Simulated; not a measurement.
All numbers below come from an electronic-structure code, DFT PBE, scalar-relativistic, plane waves, PAW. Settings: cutoff 420 eV, Γ-centred meshes spaced at most about 0.3 Å⁻¹, and about 0.25 Å⁻¹ or finer for metals (2π included), Gaussian smearing. No spin polarisation.

Temperature and zero-point effects are left out.

Two forms of ZrMoS3 were relaxed alike.

A.

```
CELL_PARAMETERS angstrom
2.59461 -4.10116 0.00000
2.59461 4.10116 0.00000
0.00000 0.00000 4.55080
ATOMIC_POSITIONS crystal
Zr 0.50000 0.50000 0.00000
Mo 0.00000 0.00000 0.50000
S 0.00000 0.00000 0.00000
S 0.00000 0.50000 0.50000
S 0.50000 0.00000 0.50000
```

B.

```
CELL_PARAMETERS angstrom
4.62692 0.00000 0.00000
0.00000 4.62692 0.00000
0.00000 0.00000 4.62692
ATOMIC_POSITIONS crystal
Zr 0.00000 0.00000 0.00000
Mo 0.50000 0.50000 0.50000
S 0.50000 0.50000 0.00000
S 0.00000 0.50000 0.50000
S 0.50000 0.00000 0.50000
```

Problem. Which form is favoured at zero pressure, and by what margin per atom?

Solution. A is lower, by 50 meV/atom. A has space group Cmmm (No. 65), 19.4 Å³/atom and no gap on its mesh; B has the cubic perovskite type, space group Pm-3m (No. 221), 19.8 Å³/atom and no gap. Counting S atoms around Mo and Zr (those within 1.25 times the shortest such distance or 1.15 times the sum of covalent radii, 1.27 where that leaves under three; a plus sign parts nearer from farther groups), A has Zr 2+8, Mo 6 and B has Zr 12, Mo 6. In A, Zr is surrounded by 2 S at 2.59 Å, 8 S at 3.33 Å and 4 Mo at 3.45 Å; around Mo lie 2 S at 2.28 Å, 4 S at 2.43 Å and 4 Zr at 3.45 Å; around S on a site of symmetry mmm lie 2 Mo at 2.28 Å and 2 Zr at 2.59 Å; 1 more site not described. In B, Zr is surrounded by 12 S at 3.27 Å; Mo is surrounded by 6 S at 2.31 Å; S has 2 Mo at 2.31 Å, 4 Zr at 3.27 Å and 8 S at 3.27 Å. Both come from invented guesses.

Cells relaxed within their symmetry can be saddle points.
